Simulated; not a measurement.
This Al4FeCo3 structure is the end of a relaxation. The cell was found from a structure generator's guess, not taken from experiment.

Method: DFT PBE, scalar-relativistic, plane waves, PAW. Cutoff 420 eV, Γ-centred mesh, Gaussian smearing, collinear spin.

```xyz
8
Lattice="2.8545 0.0000 0.0000 0.0000 2.8545 0.0000 0.0000 0.0000 11.4375" Properties=species:S:1:pos:R:3 pbc="T T T"
Al    0.0000    0.0000   10.0036
Al    0.0000    0.0000    1.4339
Al    0.0000    0.0000    4.3052
Al    0.0000    0.0000    7.1323
Fe    1.4273    1.4273    5.7188
Co    1.4273    1.4273    0.0000
Co    1.4273    1.4273    2.8406
Co    1.4273    1.4273    8.5969
```

Energies over the elements count from the elements' standard structures at the same level, with no fitted energy shifts.

Q: What space group does it have?

A: P4/mmm (No. 123). Conventional cell: a = 2.855 Å, c = 11.438 Å. Al on its first site is surrounded by 8 Co at 2.46–2.48 Å and 6 Al at 2.85–2.87 Å; Al on its second site has 4 Fe at 2.46 Å, 4 Co at 2.49 Å and 6 Al at 2.83–2.87 Å; around Fe lie 8 Al at 2.46 Å, 4 Fe at 2.85 Å and 2 Co at 2.88 Å; around Co on a site of symmetry 4/mmm lie 8 Al at 2.48 Å and 6 Co at 2.84–2.85 Å; 1 more site not described.

Q: What is its formation energy per atom?

A: −0.53 eV/atom.

Q: Is it a metal?

A: Yes, bands cross the Fermi level on the 14×14×4 mesh.

Q: Which magnetic moments does it keep?

A: 0.04 μB per atom net, the space between the atoms included; by site: Fe 0.4 μB.

The last run used collinear spin, a 14×14×4 mesh (in the run's order of axes) for its 8-atom cell and Gaussian smearing of 0.10 eV. Another magnetic order may lie lower. Symmetry constrained the relaxation, so the result can be a saddle point. Another cell of Al4FeCo3 relaxed alike but without spin, in Im-3m, lies 13 meV/atom lower, so this cell isn't the stable form at this level.

Wall-clock times with 8 atoms in the input, where recorded: PBE single point, 77 s; PBE cell relaxation (3 runs), 64 s to 9.3 min each. They ran on one thread of Intel Xeon Platinum 8259CL (Skylake/Cascade Lake). Launch command: `dft run input.yaml --threads 1 --pin off --max-ram 2560MiB --backend cpu --events-out ev --progress --plain --runs-dir out`. This isn't a like-for-like benchmark. The hosts were shared, and the program was a development build.
